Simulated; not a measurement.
Pressure against volume in Mg2Ti2O3

It was reached by relaxing an invented guess, and it needn't be the stable form of this composition.

These are results of DFT PBE, scalar-relativistic, plane waves, PAW, not measurements. Settings of the last relaxation (7-atom cell): 420 eV, 12×12×12 k points, Gaussian smearing of 0.10 eV, no spin polarisation.

```cif
data_structure
_symmetry_space_group_name_H-M 'R-3m:H'
_symmetry_Int_Tables_number 166
_cell_length_a 2.9427
_cell_length_b 2.9427
_cell_length_c 30.0886
_cell_angle_alpha 90.000
_cell_angle_beta 90.000
_cell_angle_gamma 120.000
_cell_volume 225.65
loop_
_atom_site_label
_atom_site_type_symbol
_atom_site_symmetry_multiplicity
_atom_site_Wyckoff_symbol
_atom_site_fract_x
_atom_site_fract_y
_atom_site_fract_z
_atom_site_occupancy
Mg1 Mg 6 c 0.66667 0.33333 0.95886 1
Ti1 Ti 6 c 0.00000 0.00000 0.87106 1
O1 O 6 c 0.33333 0.66667 0.91857 1
O2 O 3 a 0.00000 0.00000 0.00000 1
```

The cell was set to several volumes, with shape and atoms relaxed at each where symmetry leaves them free. Pressure is positive in compression, and energies count from the lowest row. No row has a gap on its mesh.

```tsv
row	V (Å³/atom)	P (GPa)	ΔE (meV/atom)
1	9.456	26.56	95.6
2	9.778	?	?
3	10.101	11.20	21.3
4	10.423	5.15	5.0
5	10.745	-0.03	0.0
6	11.068	-4.47	4.6
7	11.390	-8.27	17.6
8	11.820	-12.51	45.7
```

Task: Find B = −V·ΔP/ΔV from rows 4 and 6 and from rows 1 and 3, and from the two its slope B′ and its value B0 at zero pressure.

Result: Rows 4 and 6 give −(10.423 + 11.068)/2 × (-4.47 − (5.15))/(11.068 − 10.423) = 160.3 GPa at a mean pressure of 0.34 GPa. Rows 1 and 3 give −(9.456 + 10.101)/2 × (11.20 − (26.56))/(10.101 − 9.456) = 232.9 GPa at a mean pressure of 18.88 GPa. So B′ = (232.9 − 160.3)/(18.88 − (0.34)) = 3.92 and B0 = 160.3 − 3.92 × (0.34) = 159.0 GPa. A third-order Birch–Murnaghan fit to all the energies gives B0 = 159.8 GPa and B′ = 4.1.

Task: Estimate the pressure and energy of row 2.

Result: From row 5, V0 = 10.745 × (1 + (-0.03)/159.0) = 10.743 Å³/atom. Murnaghan's form P = (B0/B′)·[(V0/V)^B′ − 1] gives (159.0/3.92) × [(10.743/9.778)^3.92 − 1] = 18.10 GPa; the computed pressure is 18.28 GPa, so the estimate is off by -0.18 GPa. The work of compression from row 3, with the mean of the two pressures, gives ΔE = 21.3 + (18.10 + 11.20)/2 × (10.101 − 9.778)/160.2 × 1000 = 50.8 meV/atom (1 eV/Å³ = 160.2 GPa); the computed value is 50.7 meV/atom.

All volumes keep the k mesh of the relaxed cell. A later test with randomly moved atoms came back to the same energy, though modes that don't fit the test's cell weren't probed.

Wall times with 7 atoms in the input, where recorded: PBE fixed-volume relaxation (7 runs), 49 to 65 s each; PBE cell relaxation (2 runs), 44 to 74 s each. They ran on one thread of Intel Xeon 6975P-C (Granite Rapids). Launch command: `dft run input.yaml --threads 1 --pin off --max-ram 2560MiB --backend cpu --events-out ev --progress --plain --runs-dir out`. Each time covers all that its run computed. The hosts were shared, and the program was a development build.
